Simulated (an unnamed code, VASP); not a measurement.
**MgO: VASP beside the unnamed code**

Aim: how closely do two programs agree when they are given the same cell, functional and k mesh? Of the first pair: The structure shown is the end of the unnamed-code relaxation below.

Main program and level: unnamed code; plane waves, with VASP 6.6.1 beside it; PBEsol.

### Step 1. The starting structure

The cell holds 4 atoms: 2 Mg and 2 O. Cell: a = 2.877 Å, b = 2.877 Å, c = 28.010 Å, α = 90.0°, β = 90.0°, γ = 90.0°. Vacuum lies along c.

### Step 2. The unnamed code: relaxation, PBEsol

The unnamed code runs on its default PAW (the set named soft_2) files.

This run makes the geometry at which the two programs are then compared.

The input, input.yaml:

```yaml
crystal:
  lattice:
    - [2.0341826175, 2.0341826175, 0.0]
    - [-2.0341826175, 2.0341826175, 0.0]
    - [0.0, 0.0, 28.01000518]
  atoms:
    - { symbol: Mg, position: [0.0, 0.0, 0.232073051] }
    - { symbol: Mg, position: [0.5, 0.5, 0.307198538] }
    - { symbol: O, position: [0.5, 0.5, 0.2302256323] }
    - { symbol: O, position: [0.0, 0.0, 0.3090459566] }
  periodic: [true, true, false]
kpoints:
  mp_grid: { grid: [8, 8, 1] }
hamiltonian:
  xc: pbesol
scf:
  occupations: { method: fixed }
output:
  forces: true
  stress: true
  eigenvalues: true
relax:
  adjacent_minimum: "off"
  f_tol: 0.001
  max_steps: 60
  cell: { stress_2d_tol: 0.002 }
```

Run with:

```sh
$ dft run input.yaml --threads 8 --pin off --max-ram 14336MiB --backend cpu --events-out ev --progress --plain --runs-dir out
```

Numbers of over 12 decimals in the logs are rounded to 6 here.

What it wrote:

```text
Engine: dft, aarch64-unknown-linux-gnu
Pseudopotentials: kind: paw
Pseudopotential: Mg, paw, valence charge 10, recommended cutoff 420 eV (normal), Mg.paw
Pseudopotential: O, paw, valence charge 6, recommended cutoff 420 eV (normal), O.paw
Functional definition: PBEsol
  exchange = pbesol_x
  correlation = pbesol_c
Crystal: 4 atoms, lattice volume = 231.805 Å³
Basis set: ecut = 420 eV, 4521 PW (Γ), exchange–correlation on 40×40×384 points (8 copies of the dense FFT grid, shifted against one another)
Bands: 20, of which v1, the nominal top of the filled ones, is band 16 counted from 1 (15 counted from 0)
Symmetry: 16 space group operations
Space group: P4/nmm (ITA 129), of the structure as read, at distance tolerance 6.1e-5 Å
k-points: 15 of 64
Non-local potential: Mg, projectors of the file, l = 0: 3, l = 1: 2, l = 2: 1
Non-local potential: O, projectors of the file, l = 0: 2, l = 1: 2, l = 2: 1
PAW form: soft (Blöchl's): semilocal exchange-correlation on the pseudo side does not see the compensation charge
PAW frozen core: Mg, regenerated for the run's functional, and the local potential with it (the file was generated under x = pbe(κ = 0.804, μ = 0.219515), c = pbe(β = 0.066725))
PAW frozen core: O, regenerated for the run's functional, and the local potential with it (the file was generated under x = pbe(κ = 0.804, μ = 0.219515), c = pbe(β = 0.066725))
PAW one-centre angular grid: Mg, 110 points (default); XC on 64 Gauss nodes
PAW one-centre angular grid: O, 110 points (default); XC on 64 Gauss nodes
Initial density: superposition of atomic densities (neutral atoms: chi_scale 0, normalization atom), corrected by the library's trained network
Initial wavefunctions: pseudopotential atomic-orbital guess
Functional: x = pbesol(κ = 0.804, μ = 0.123457), c = pbesol(β = 0.046)
SCF iter   1: F=—  HF=-4950.771086 eV  |F-HF|=—  |Δ(HF+E_count)|=         —  Δρ=5.85e-3  dr2=6.35e-2  ethr=1.77e-3  ⟨swp⟩=6.9  Hψ=1461  notcnv=0  defer=30
preconditioner: auto → none  [insulator: Δε(μ)=3.476 eV  Ē_g=12.283 eV  n_scr=16 (ndim 8)  ℏωp=9.8 eV  f_vac=0.791  ε∞_Penn≈1.6]
SCF iter   2: F=—  HF=-4950.759605 eV  |F-HF|=—  |Δ(HF+E_count)|=   1.15e-2  Δρ=3.08e-3  dr2=1.64e-2  ethr=1.99e-4  ⟨swp⟩=3.3  Hψ=682  notcnv=0  defer=30
SCF iter   3: F=—  HF=-4950.755163 eV  |F-HF|=—  |Δ(HF+E_count)|=   4.44e-3  Δρ=4.73e-4  dr2=2.25e-4  ethr=5.14e-5  ⟨swp⟩=2.2  Hψ=460  notcnv=0  defer=30
SCF iter   4: F=—  HF=-4950.755525 eV  |F-HF|=—  |Δ(HF+E_count)|=   3.62e-4  Δρ=1.38e-4  dr2=1.60e-5  ethr=7.02e-7  ⟨swp⟩=4.1  Hψ=720  notcnv=0  defer=30
SCF iter   5: F=—  HF=-4950.755537 eV  |F-HF|=—  |Δ(HF+E_count)|=   1.22e-5  Δρ=3.56e-5  dr2=1.49e-6  ethr=5.00e-8  ⟨swp⟩=3.0  Hψ=572  notcnv=0  defer=29
iter 6 did not close the SCF: its close was put off until two iterations running show no level that it waits for move by more than its bar (scf_convergence_deferred on its scf_iter line)
SCF iter   6: F=-4950.755549 eV  HF=-4950.755549 eV  |F-HF|=2.04e-7  |Δ(HF+E_count)|=   1.16e-5  Δρ=5.79e-6  dr2=5.98e-8  ethr=3.13e-10  ⟨swp⟩=17.1  Hψ=2639  notcnv=0
iter 7 did not close the SCF: its close was put off until two iterations running show no level that it waits for move by more than its bar (scf_convergence_deferred on its scf_iter line)
SCF iter   7: F=-4950.755549 eV  HF=-4950.755549 eV  |F-HF|=1.03e-8  |Δ(HF+E_count)|=   2.20e-7  Δρ=1.16e-6  dr2=2.05e-9  ethr=1.87e-10  ⟨swp⟩=8.6  Hψ=1470  notcnv=0
iter 8 did not close the SCF: its close was put off until two iterations running show no level that it waits for move by more than its bar (scf_convergence_deferred on its scf_iter line)
[...]
SCF 1 converged in 9 iterations: F = -4950.755549 eV  dr2 = 1.61e-12
  greatest PAW one-centre occupation: 1.000 electrons in one spin orbital (limit 2), on the Mg atom at site 1 (counted from 0), in its partial waves of l = 0
relax step   1: F+E_penalty+E_count = -4950.75554919 eV  Δ(F+E_penalty+E_count) = +0.000e0 eV  max|allowed force component| = 5.170e-4 eV/Å  Δτ_max = 0.0000 Å  P = -0.001 N/m  Ω = 231.805 Å³  fix = [c, alpha, beta]  reactions: c -0.000 N/m  (9 SCF iters, dr2 threshold 1.00e-7 eV, accepted)
Initial density: handed on by an earlier stage of this run
Initial wavefunctions: pseudopotential atomic-orbital guess (no wavefunctions were taken with the density)
[...]
SCF iter   1: F=—  HF=-4950.755612 eV  |F-HF|=—  |Δ(HF+E_count)|=         —  Δρ=1.29e-6  dr2=1.55e-9  ethr=2.02e-7  ⟨swp⟩=5.9  Hψ=2695  notcnv=0  defer=30
eigensolver tolerance schedule: the retry pair's looser diagonalisation over-reported the residual by 41819.08 of it (diagonalisation noise at an unbounded share of the residual, at the tolerance the schedule requests for it); recorded, not acted on — ethr = c·dr2/N_el stays at c = 1.0e-1
preconditioner: auto → none  [insulator: Δε(μ)=3.608 eV  Ē_g=12.528 eV  n_scr=16 (ndim 8)  ℏωp=9.8 eV  f_vac=0.790  ε∞_Penn≈1.6]
SCF iter   2: F=—  HF=-4950.755549 eV  |F-HF|=—  |Δ(HF+E_count)|=   6.28e-5  Δρ=1.07e-6  dr2=1.81e-9  ethr=4.84e-12  ⟨swp⟩=6.0  Hψ=1119  notcnv=0  defer=30
SCF iter   3: F=—  HF=-4950.755549 eV  |F-HF|=—  |Δ(HF+E_count)|=  3.85e-10  Δρ=4.80e-7  dr2=2.04e-10  ethr=4.84e-12  ⟨swp⟩=2.1  Hψ=397  notcnv=0  defer=30
SCF iter   4: F=—  HF=-4950.755549 eV  |F-HF|=—  |Δ(HF+E_count)|=  2.73e-11  Δρ=3.73e-7  dr2=1.35e-10  ethr=6.37e-13 (applied; sched 1.00e-12)  ⟨swp⟩=1.9  Hψ=358  notcnv=0  defer=30
SCF iter   5: F=—  HF=-4950.755549 eV  |F-HF|=—  |Δ(HF+E_count)|=  2.55e-11  Δρ=2.29e-7  dr2=4.94e-11  ethr=4.21e-13 (applied; sched 1.00e-12)  ⟨swp⟩=1.7  Hψ=326  notcnv=0  defer=30
SCF iter   6: F=—  HF=-4950.755549 eV  |F-HF|=—  |Δ(HF+E_count)|=  2.91e-11  Δρ=1.19e-7  dr2=1.28e-11  ethr=1.54e-13 (applied; sched 1.00e-12)  ⟨swp⟩=2.3  Hψ=391  notcnv=0  defer=30
SCF iter   7: F=—  HF=-4950.755549 eV  |F-HF|=—  |Δ(HF+E_count)|=  2.00e-11  Δρ=1.34e-7  dr2=1.63e-11  ethr=4.00e-14 (applied; sched 1.00e-12)  ⟨swp⟩=1.5  Hψ=332  notcnv=0  defer=30
SCF iter   8: F=—  HF=-4950.755549 eV  |F-HF|=—  |Δ(HF+E_count)|=  3.09e-11  Δρ=1.12e-7  dr2=1.23e-11  ethr=5.10e-14 (applied; sched 1.00e-12)  ⟨swp⟩=1.4  Hψ=318  notcnv=0  defer=30
SCF iter   9: F=—  HF=-4950.755549 eV  |F-HF|=—  |Δ(HF+E_count)|=  3.09e-11  Δρ=5.07e-8  dr2=2.41e-12  ethr=3.85e-14 (applied; sched 1.00e-12)  ⟨swp⟩=2.1  Hψ=387  notcnv=0  defer=30
SCF iter  10: F=-4950.755549 eV  HF=-4950.755549 eV  |F-HF|=5.00e-11  |Δ(HF+E_count)|=  9.09e-12  Δρ=1.13e-9  dr2=4.48e-15  ethr=1.00e-12  ⟨swp⟩=16.1  Hψ=2488  notcnv=0
SCF 2 converged in 10 iterations: F = -4950.755549 eV  dr2 = 4.48e-15
relax step   2: F+E_penalty+E_count = -4950.75554919 eV  Δ(F+E_penalty+E_count) = +1.000e-11 eV  max|allowed force component| = 5.146e-4 eV/Å  Δτ_max = 0.0000 Å  P = -0.001 N/m  Ω = 231.805 Å³  fix = [c, alpha, beta]  reactions: c -0.000 N/m  stress off target by 6.38e-4 N/m on what of the cell is left free  SCF on the basis re-selected at this cell (its energy is not comparable with the rows above)  (10 SCF iters)
basis re-selected at this cell: Δ(F+E_penalty+E_count) = +1.000e-11 eV, ΔP = -0.000 N/m vs the last step (what re-selecting the basis moved, of the pressure what is left beyond the Pulay correction that the steps carried, after the strain that the cell walked since its last selection, with what the two solves' SCF thresholds leave and, on support functions, any second-order correction that the steps lacked; it is no  [...]
SCF converged after 10 iterations
Free energy (F): -4950.755549 eV
Harris-Foulkes:  -4950.755549 eV  (|F-HF|=5.00e-11)
Internal energy: -4950.755549 eV  (E = F + TS)
E sigma→0 (E₀):  -4950.755549 eV
Fermi energy:    -5.275049 eV
--- Per-component energies (eV) ---
  E_band       = -1004.088848
  E_kinetic    = 508.206355
  E_local      = -67080.796264  (includes V_loc(G=0)·N_el)
  E_nonlocal   = 287.714419
  E_hartree    = 32834.697863
  E_xc         = -206.763590
  E_vxc        = -266.304216  (∫ρ·V_xc dr)
  E_paw        = -866.030010  (= ΣΔE_a)
  E_vpaw       = -122.309831  (= ΣTr[D̂ρ^β])
  E_aug_tail   = 0.004971  (compensation charges beyond the density's cutoff)
  E_ewald      = 29572.022406
  E_core_change = 0.188300  (= ΣΔE_core)
  E_smearing   = -0.000000  (= −TS)
  E_closure    = 0.000000  (closes the sum)
  Σ components = -4950.755549   (vs F -4950.755549, Δ=0.00e0)
--- Forces (eV/Å), atoms counted from 1 ---
  atom   1  Mg     0.00000000     0.00000000    -0.00051464
  atom   2  Mg     0.00000000     0.00000000     0.00051464
  atom   3  O     -0.00000000     0.00000000    -0.00005598
  atom   4  O     -0.00000000     0.00000000     0.00005598
  max |Σ_I F_I| component: 3.95e-23 eV/Å
--- 2D stress c σ (N/m, compression-positive) ---
       -0.000638      -0.000000      -0.000000
       -0.000000      -0.000638       0.000000
        0.000000       0.000000       0.000000
  P = ½ c Tr σ = -0.0006 N/m
--- Band table (eV; the first three rows and the last of 15) ---
  k-point 0: bands = [... 12 lower, -5.8559, -5.8559, -5.2750, -5.2750, -1.6669 (-1.6669°), -0.7956 (-0.7962°), 0.2381, 0.4428]
  k-point 1: bands = [... 12 lower, -5.9036, -5.8299, -5.8181, -5.2919, -1.2181 (-1.2181°), -0.5898 (-0.5902°), 0.5515, 0.7095]
  k-point 2: bands = [... 12 lower, -6.8468, -5.7573, -5.7421, -5.3427, -0.2281 (-0.2282°), -0.0092 (-0.0093°), 1.4413, 1.5035]
  k-point 14: bands = [... 12 lower, -7.3496, -7.3496, -5.8672, -5.8672, 4.0659, 4.0659, 4.7451, 4.7451]
  ° read free of the cell's end (the report's vacuum.weakly_bound_levels)
--- Relaxed structure (1 steps of the walk, 1 accepted, 1 SCFs on fresh bases) ---
  F+E_penalty+E_count = -4950.75554919 eV   max|allowed force component| = 5.146e-4 eV/Å   (the final SCF, on the basis selected at the relaxed cell)
  cell:  # Å, volume = 231.8051 Å³
    - [2.0341826175, 2.0341826175, 0.0]
    - [-2.0341826175, 2.0341826175, 0.0]
    - [0.0, 0.0, 28.01000518]
  atoms:
    - { symbol: Mg, position: [0.0, 0.0, 0.232073] }
    - { symbol: Mg, position: [0.5, 0.5, 0.307198537975] }
    - { symbol: O, position: [0.5, 0.5, 0.230226] }
    - { symbol: O, position: [0.0, 0.0, 0.309045956625] }
```

It took 1.7 s on 8 threads of Arm Neoverse V2, shared host; peak memory 0.58 GiB.

### Step 3. VASP: single point, PBEsol, relaxed cell, pair 1

The same cell, functional and mesh now go to VASP, with its own data sets.

Lines of VASP's logs that name or quote its potential files are left out.

The input, INCAR:

```
SYSTEM = MgO
PREC = Accurate
ENCUT = 520
EDIFF = 1E-06
NELM = 120
ISMEAR = 0
SIGMA = 0.01
LREAL = .FALSE.
ALGO = Normal
GGA = PS
NBANDS = 14
LORBIT = 11
LWAVE = .FALSE.
LCHARG = .FALSE.
ISIF = 2
LDIPOL = .TRUE.
IDIPOL = 3
DIPOL = 0.5 0.5 0.27
LVHAR = .TRUE.
LASPH = .TRUE.
GGA_COMPAT = .FALSE.
EFERMI = MIDGAP
NELMDL = -8
KPAR = 2
```

The input, POSCAR:

```
MgO
1.0
    2.0341826175      2.0341826175      0.0000000000
   -2.0341826175      2.0341826175      0.0000000000
    0.0000000000      0.0000000000     28.0100051800
Mg O
2 2
Direct
    0.0000000000      0.0000000000      0.2320730510
    0.5000000000      0.5000000000      0.3071985380
    0.5000000000      0.5000000000      0.2302256324
    0.0000000000      0.0000000000      0.3090459566
```

The input, KPOINTS:

```
Automatic mesh
0
Gamma
8 8 1
0 0 0
```

PAW data sets: Mg and O (PBE family, release 64).

Run with:

```sh
$ mpirun -np 2 vasp_std
```

What it wrote:

```text
[banner, memory and clock lines left out]
running    2 mpi-ranks, on    1 nodes
 distrk:  each k-point on    1 cores,    2 groups
 distr:  one band on    1 cores,    1 groups

 POSCAR found type information on POSCAR MgO
 POSCAR found :  2 types and       4 ions
|                                                                             |
|               ----> ADVICE to this user running VASP <----                  |
|                                                                             |
|     You enforced a specific xc type in the INCAR file but a different       |
|     [... a line on the potential file left out ...]
|     I HOPE YOU KNOW WHAT YOU ARE DOING!                                     |
|                                                                             |

 LDA part: xc-table for (Slater+PW92), standard interpolation
 POSCAR, INCAR and KPOINTS ok, starting setup
 FFT: planning ... GRIDC
 FFT: planning ... GRID_SOFT
 FFT: planning ... GRID
 WAVECAR not read
 entering main loop
       N       E                     dE             d eps       ncg     rms          rms(c)
DAV:   1     0.135525523982E+03    0.13553E+03   -0.55865E+03   460   0.802E+02
DAV:   2    -0.797401726681E+01   -0.14350E+03   -0.13030E+03   758   0.182E+02
DAV:   3    -0.279642115214E+02   -0.19990E+02   -0.19860E+02   510   0.871E+01
DAV:   4    -0.283324108735E+02   -0.36820E+00   -0.36789E+00   552   0.143E+01
DAV:   5    -0.283368626720E+02   -0.44518E-02   -0.44477E-02   528   0.144E+00
DAV:   6    -0.283369482271E+02   -0.85555E-04   -0.85553E-04   528   0.216E-01
DAV:   7    -0.283369501686E+02   -0.19414E-05   -0.19414E-05   558   0.283E-02
DAV:   8    -0.283369502179E+02   -0.49320E-07   -0.49296E-07   452   0.483E-03    0.105E+01
DAV:   9    -0.244042453665E+02    0.39327E+01   -0.12916E+01   528   0.264E+01    0.341E+00
DAV:  10    -0.242670146660E+02    0.13723E+00   -0.96001E-01   522   0.437E+00    0.243E+00
DAV:  11    -0.240771774586E+02    0.18984E+00   -0.40546E-01   528   0.547E+00    0.853E-01
DAV:  12    -0.240358850773E+02    0.41292E-01   -0.21824E-01   564   0.305E+00    0.552E-01
DAV:  13    -0.240263597052E+02    0.95254E-02   -0.21032E-02   492   0.921E-01    0.273E-01
DAV:  14    -0.240233204139E+02    0.30393E-02   -0.99532E-03   534   0.665E-01    0.775E-02
[...]
DAV:  19    -0.240263161180E+02   -0.39383E-03   -0.46703E-05   460   0.312E-02    0.868E-03
DAV:  20    -0.240265435689E+02   -0.22745E-03   -0.63752E-05   474   0.395E-02    0.603E-03
DAV:  21    -0.240265979560E+02   -0.54387E-04   -0.80915E-06   506   0.179E-02    0.162E-03
DAV:  22    -0.240266358857E+02   -0.37930E-04   -0.15144E-06   438   0.594E-03    0.915E-04
DAV:  23    -0.240266510351E+02   -0.15149E-04   -0.40106E-07   374   0.366E-03    0.857E-04
DAV:  24    -0.240266546060E+02   -0.35709E-05   -0.12429E-07   342   0.222E-03    0.163E-04
DAV:  25    -0.240266558040E+02   -0.11981E-05   -0.85204E-08   330   0.186E-03    0.523E-04
DAV:  26    -0.240266560471E+02   -0.24307E-06   -0.31398E-08   354   0.125E-03
   1 F= -.24026656E+02 E0= -.24026656E+02  d E =0.000000E+00
```

Parts of OUTCAR (step 3):

```text
ion  position               nearest neighbor table
   1  0.000  0.000  0.232-   3 2.03   3 2.03   3 2.03   3 2.03   4 2.16   2 2.93   2 2.93   2 2.93
                             2 2.93
   2  0.500  0.500  0.307-   4 2.03   4 2.03   4 2.03   4 2.03   3 2.16   1 2.93   1 2.93   1 2.93
                             1 2.93
   3  0.500  0.500  0.230-   1 2.03   1 2.03   1 2.03   1 2.03   2 2.16
   4  0.000  0.000  0.309-   2 2.03   2 2.03   2 2.03   2 2.03   1 2.16

  LATTYP: Found a simple tetragonal cell.
 ALAT       =     2.8767686460
 C/A-ratio  =     9.7366207112

 Subroutine GETGRP returns: Found 16 space group operations
 (whereof  8 operations were pure point group operations)

The static configuration has the point symmetry C_4v.
 The point group associated with its full space group is D_4h.

 Found     15 irreducible k-points:

   k-points           NKPTS =     15   k-points in BZ     NKDIM =     15   number of bands    NBANDS=     14

   dimension x,y,z NGX =    24 NGY =   24 NGZ =  210
   dimension x,y,z NGXF=    48 NGYF=   48 NGZF=  420

   ENCUT  =  520.0 eV  38.22 Ry    6.18 a.u.   5.35  5.35 52.08*2*pi/ulx,y,z

   NELECT =      16.0000    total number of electrons

 k-points in reciprocal lattice and weights: Automatic mesh
   0.00000000  0.00000000  0.00000000       0.016
   0.12500000  0.00000000  0.00000000       0.062
   0.25000000  0.00000000  0.00000000       0.062
   0.37500000  0.00000000  0.00000000       0.062
   0.50000000  0.00000000  0.00000000       0.031
   0.12500000  0.12500000  0.00000000       0.062
   0.25000000  0.12500000  0.00000000       0.125
   0.37500000  0.12500000  0.00000000       0.125
   0.50000000  0.12500000  0.00000000       0.062
[...]
0.50000000  0.37500000  0.00000000       0.062
   0.50000000  0.50000000  0.00000000       0.016

 dipolmoment           0.000000      0.000000      0.000000 electrons x Angstroem

 average (electrostatic) potential at core
       1 -41.7029       2 -41.7029       3 -76.3043       4 -76.3043

 E-fermi :  -2.1405

 k-point     1 :       0.0000    0.0000    0.0000
  band No.  band energies     occupation
    ...
      4      -4.9686      2.00000
      5      -4.5245      2.00000
      6      -4.5245      2.00000
      7      -3.9401      2.00000
      8      -3.9401      2.00000
      9      -0.3409      0.00000
     10       0.5354      0.00000
     11       1.3376      0.00000
     12       1.6630      0.00000
     13       1.8260      0.00000
    ...

 k-point     2 :       0.1250    0.0000    0.0000
  band No.  band energies     occupation
    ...
      4      -5.4923      2.00000
      5      -4.5717      2.00000
      6      -4.4988      2.00000
      7      -4.4862      2.00000
      8      -3.9575      2.00000
      9       0.1083      0.00000
     10       0.7401      0.00000
     11       1.6286      0.00000
     12       1.9347      0.00000
     13       2.1449      0.00000
    ...

 k-point     3 :       0.2500    0.0000    0.0000
  band No.  band energies     occupation
    ...
      4      -6.5968      2.00000
      5      -5.5211      2.00000
      6      -4.4264      2.00000
      7      -4.4090      2.00000
      8      -4.0096      2.00000
      9       1.0979      0.00000
     10       1.3172      0.00000
     11       2.4889      0.00000
     12       2.7460      0.00000
     13       3.0438      0.00000
    ...

  Total       -0.1168378     -0.1168378     -0.0553941      0.0000000     -0.0000000      0.0000000
  in kB       -0.8075526     -0.8075526     -0.3828698      0.0000000     -0.0000000      0.0000000
  external PRESSURE =      -0.6659917 kB  Pullay stress =       0.0000000 kB

  energy-cutoff  :      520.00
  volume of cell :      231.81
      direct lattice vectors                 reciprocal lattice vectors
     2.034182617  2.034182617  0.000000000     0.245798974  0.245798974  0.000000000
    -2.034182617  2.034182617  0.000000000    -0.245798974  0.245798974  0.000000000
     0.000000000  0.000000000 28.010005180     0.000000000  0.000000000  0.035701529

 POSITION                                       TOTAL-FORCE (eV/Angst)
 -----------------------------------------------------------------------------------
      0.00000      0.00000      6.50037        -0.000000     -0.000000      0.008990
      0.00000      2.03418      8.60463         0.000000      0.000000     -0.008990
      0.00000      2.03418      6.44862         0.000000      0.000000     -0.005106
      0.00000      0.00000      8.65638        -0.000000     -0.000000      0.005106
 -----------------------------------------------------------------------------------
    total drift:                               -0.000000      0.000000     -0.000046

  FREE ENERGIE OF THE ION-ELECTRON SYSTEM (eV)
  ---------------------------------------------------
  free  energy   TOTEN  =       -24.0266560471 eV

  energy  without entropy=      -24.0266560471  energy(sigma->0) =      -24.02665605

 vacuum level on the upper side and lower side of the slab         1.332         1.332

 total charge
# of ion       s       p       d       tot
------------------------------------------
    1        0.157   0.184   0.080   0.421
    2        0.157   0.184   0.080   0.421
    3        1.539   3.528   0.000   5.067
    4        1.539   3.528   0.000   5.067
--------------------------------------------------
tot          3.392   7.423   0.161  10.976

[... 3 further parts left out ...]
```

The gap is read on the k-mesh alone, so it is an upper bound where the band edges lie off the mesh.

### Step 4. Comparison

Known differences besides the potentials themselves: fixed occupations in the unnamed code, narrow Gaussian smearing in VASP; the unnamed code cuts the interaction across the vacuum, VASP repeats the sheet with a dipole correction (LDIPOL); the data sets hold 32 valence electrons in the unnamed code (on its default PAW (the set named soft_2) files) and 16 in VASP; the cutoff is 420 eV in the unnamed code and 520 eV in VASP; the unnamed code makes its cores anew for this functional, VASP keeps those of its PBE data sets. Total energies have different zeros and are not compared.

Both answers:

```csv
quantity,unnamed code,VASP,difference
gap on the k mesh (eV),3.608,3.599,+0.009
```

The largest component of a force difference here is 10 meV/Å. A gap on the mesh is an upper bound, since the band edges may lie between its points. Where the cell holds vacuum, a pressure given here is an average over it and none of the material.

[end of part 1 of 2]

[Lines on the potential files, build, host, timing and source positions are cut from VASP's logs without a mark.]

[Logs are printed without paths, hosts, clocks, repeated set-up lines and the standing remarks that a program may print on its own settings, such as how far it seeks lower states.]

[Hosts, paths, dates, database ids (printed as entryN), source tags and the programs' standing remarks are cut or masked in the printed files.]

[VASP runs that did not converge can be left out without a line of their own.]
